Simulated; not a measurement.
Molecular dynamics on a 1×1×1 supercell (4 atoms) of B2SbN (ordering on zincblende), relaxed with r2SCAN. Forces come from PBE: Langevin thermostat and barostat (NPT), 200 K, steps of 2 fs. Spin polarisation is off, nuclei are classical, and the run is far too short for thermal averages. The structure comes from a prototype and may be hypothetical.

```yaml
crystal:
  lattice:
    - [1.6237561298, 0.9374760386, 5.3228133991]
    - [-1.6237561298, 0.9374760386, 5.3228133991]
    - [0.0, -1.8749520772, 5.3228133991]
  atoms:
    - { symbol: "N", position: [0.0059703811, 0.0059703811, 0.0059703811] }
    - { symbol: Sb, position: [0.5004286975, 0.5004286975, 0.5004286975] }
    - { symbol: B, position: [0.6419502601, 0.6419502601, 0.6419502601] }
    - { symbol: B, position: [0.1016506613, 0.1016506613, 0.1016506613] }
kpoints:
  mp_grid: { grid: [4, 4, 4] }
hamiltonian:
  xc: pbe
scf:
  occupations: { method: fermi_dirac, width: 0.02 }
md:
  ensemble: npt_langevin
  temperature: 200
  timestep: 2.0
  n_steps: 40
  initial_velocities: maxwell_boltzmann
  seed: 8706
```

Run as `dft run input.yaml --threads 4 --pin off --max-ram 3686MiB --backend cpu --events-out ev --progress --plain --runs-dir out`.

Problem. It ran on 4 threads of Arm Neoverse V1, on a shared host, load about 0.9 per core. About how long did it take, and how much host memory at the peak?

Solution. About 38 s, with a peak of 0.43 GiB.

Problem. How do temperature and energy develop?

Solution. The temperature starts at 150 K, is lowest at step 5 (97 K, 10 fs) and ends at 1214 K. The atoms start on their lattice sites with kinetic energy alone, so much of it first passes into potential energy. The first value is 3/4 of the setting, since velocities are drawn without the motion of the centre of mass and T is counted over all atoms.
```
step  t (fs)  T (K)  free energy F from step 0 (meV/atom)  kinetic energy (meV/atom)  pressure (GPa)  volume (Å³/atom)  largest force (eV/Å)
   0       0    150                                   0.0                       19.4            1.56             12.15                  0.29
   1       2    143                                  -0.8                       18.5            1.19             12.15                  0.30
   2       4    149                                  -0.4                       19.2            0.78             12.16                  0.41
   3       6    118                                   1.0                       15.2            0.32             12.17                  0.53
   4       8    104                                   2.9                       13.4           -0.03             12.18                  0.62
   5      10     97                                   5.0                       12.5           -0.18             12.17                  0.70
   6      12    103                                   6.4                       13.4           -0.12             12.17                  0.78
   7      14    112                                   7.0                       14.4            0.08             12.15                  0.81
   8      16    123                                   7.2                       15.9            0.42             12.13                  0.84
   9      18    130                                   6.8                       16.7            0.91             12.10                  0.85
  10      20    129                                   6.1                       16.7            1.50             12.06                  0.86
  11      22    177                                   5.4                       22.9            2.13             12.03                  0.88
  12      24    160                                   4.4                       20.7            2.60             12.02                  0.90
  13      26    185                                   3.1                       23.9            3.08             12.00                  0.89
  14      28    204                                   1.7                       26.3            3.49             11.99                  0.86
  15      30    232                                   0.1                       30.0            3.79             11.99                  0.82
  16      32    268                                  -1.7                       34.7            4.06             12.00                  0.74
  17      34    298                                  -4.6                       38.5            4.26             12.00                  0.78
  18      36    373                                  -9.5                       48.2            4.68             12.02                  0.85
  19      38    443                                 -17.2                       57.3            5.26             12.05                  0.92
  20      40    494                                 -28.2                       63.9            6.01             12.09                  0.98
  21      42    628                                 -43.1                       81.1            7.20             12.13                  1.01
  22      44    801                                 -62.2                      103.5            8.82             12.20                  0.98
  23      46    839                                 -81.6                      108.5           10.73             12.28                  0.79
  24      48    957                                 -95.4                      123.7           13.13             12.38                  1.16
  25      50    911                                 -99.4                      117.8           15.56             12.50                  2.36
  26      52    746                                -101.9                       96.4           16.68             12.65                  3.43
  27      54    666                                -119.7                       86.1           15.79             12.83                  3.23
  28      56    664                                -148.0                       85.8           13.19             13.05                  1.76
  29      58    586                                -168.3                       75.7            9.60             13.28                  1.74
  30      60    530                                -175.1                       68.5            6.14             13.53                  2.35
  31      62    500                                -179.0                       64.6            3.23             13.80                  2.79
  32      64    516                                -187.5                       66.7            1.03             14.07                  3.20
  33      66    573                                -203.4                       74.1           -0.42             14.34                  3.07
  34      68    728                                -224.0                       94.1           -0.96             14.61                  2.18
  35      70    809                                -237.9                      104.5           -0.67             14.89                  1.82
  36      72    778                                -238.6                      100.6           -0.30             15.16                  3.50
  37      74    839                                -240.5                      108.5           -0.33             15.44                  4.43
  38      76   1032                                -257.8                      133.4           -1.14             15.71                  3.85
  39      78   1202                                -282.6                      155.4           -2.62             15.99                  1.97
  40      80   1214                                -292.9                      156.9           -4.27             16.26                  1.40
```

Positions (Å) and forces (eV/Å) at step 40:
```
cell (Å): 1.789 1.033 5.865; -1.789 1.033 5.865; 0.000 -2.066 5.865
N    0.085  -0.659   0.455     0.463   0.092  -0.498
Sb   0.077   0.061   8.799    -0.051  -0.037  -0.123
B    0.257   0.863  11.002    -0.433   0.911   0.964
B    0.058  -0.106   1.808     0.021  -0.967  -0.343
```
